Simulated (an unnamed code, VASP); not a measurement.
# Zr3H in VASP and in the unnamed code

The input INCAR:

```
SYSTEM = Zr3H
  PREC = Accurate
  ENCUT = 600
  EDIFF = 1E-6
  ISMEAR = 0
  SIGMA = 0.1
  LREAL = .False.
  LASPH = .True.
  NELM = 80
  ALGO = Normal
  ISIF = 3
  LWAVE = .False.
  LCHARG = .False.
  GGA = PE
  IBRION = 2
  NSW = 90
  EDIFFG = -0.04
```

KPOINTS

```
regular mesh
0
Gamma
  6 6 6
  0 0 0
```

POSCAR

```
Zr3H
1.0
    4.4302332200      0.0000000000      0.0000000000
   -2.2151166100      3.8366945100      0.0000000000
    0.0000000000      0.0000000000      3.7264629400
Zr H
3 1
Direct
    0.5000000000      0.0000000000      0.5000000000
    0.0000000000      0.5000000000      0.5000000000
    0.5000000000      0.5000000000      0.5000000000
    0.0000000000      0.0000000000      0.5000000000
```

Input for the unnamed code:

```yaml
crystal:
  lattice:
    - [4.43023322, 0.0, 0.0]
    - [-2.21511661, 3.83669451, 0.0]
    - [0.0, 0.0, 3.72646294]
  atoms:
    - { symbol: Zr, position: [0.5, 0.0, 0.5] }
    - { symbol: Zr, position: [0.0, 0.5, 0.5] }
    - { symbol: Zr, position: [0.5, 0.5, 0.5] }
    - { symbol: H, position: [0.0, 0.0, 0.5] }
basis:
  ecutwfc: 420
kpoints:
  mp_grid: { grid: [6, 6, 6] }
hamiltonian:
  xc: pbe
scf:
  occupations: { method: gaussian, width: 0.1 }
  lower_state_search: "off"
output:
  forces: true
  stress: true
  eigenvalues: true
relax:
  adjacent_minimum: "off"
  f_tol: 0.04
  max_steps: 70
  cell: { stress_tol: 0.4 }
```

Alike in both runs: task relaxation of cell and atoms; functional PBE; k mesh 6 × 6 × 6; occupations gaussian, width 0.1 eV; no spin polarisation.

|  | VASP | unnamed code |
| --- | --- | --- |
| version | VASP 6.6.1 | unnamed code |
| potentials or method | VASP PAW PBE potentials, release 64 (Zr_sv, H) | scalar-relativistic, plane waves, PAW |
| plane-wave cutoff (eV) | 600 | 420 |
| valence electrons in the cell | 37 | 37 |

|  | VASP | unnamed code | unnamed code less VASP |
| --- | --- | --- | --- |
| gap on the k mesh at the Fermi level, each at its own relaxed structure (eV) | none | none | - |
| relaxed volume (Å³/atom) | 20.60 | 20.60 | +0.005 |
| relaxed cell length with the largest relative difference (Å) | 2.973 | 2.967 | -0.0056 |
| energy change over the relaxation (meV/atom) | -2261 | -2229 | +31.5 |

A gap of «none» marks a metal or a gap that the smearing closes.

Caveats: the volume moved by over 15 % (VASP).

Cost of the runs:

- unnamed code: 68 s of wall time on 1 thread of an Intel Xeon at 2.5 GHz (Skylake/Cascade Lake), started by `dft run input.yaml --threads 1 --pin off --max-ram 2560MiB --backend cpu --events-out ev --progress --plain --runs-dir out`.

Each time is that of a single run on a shared host, so it is rough. The unnamed code's time covers its whole relaxation, of 13 steps. The unnamed code was a development build. These times show the scale of the cost.
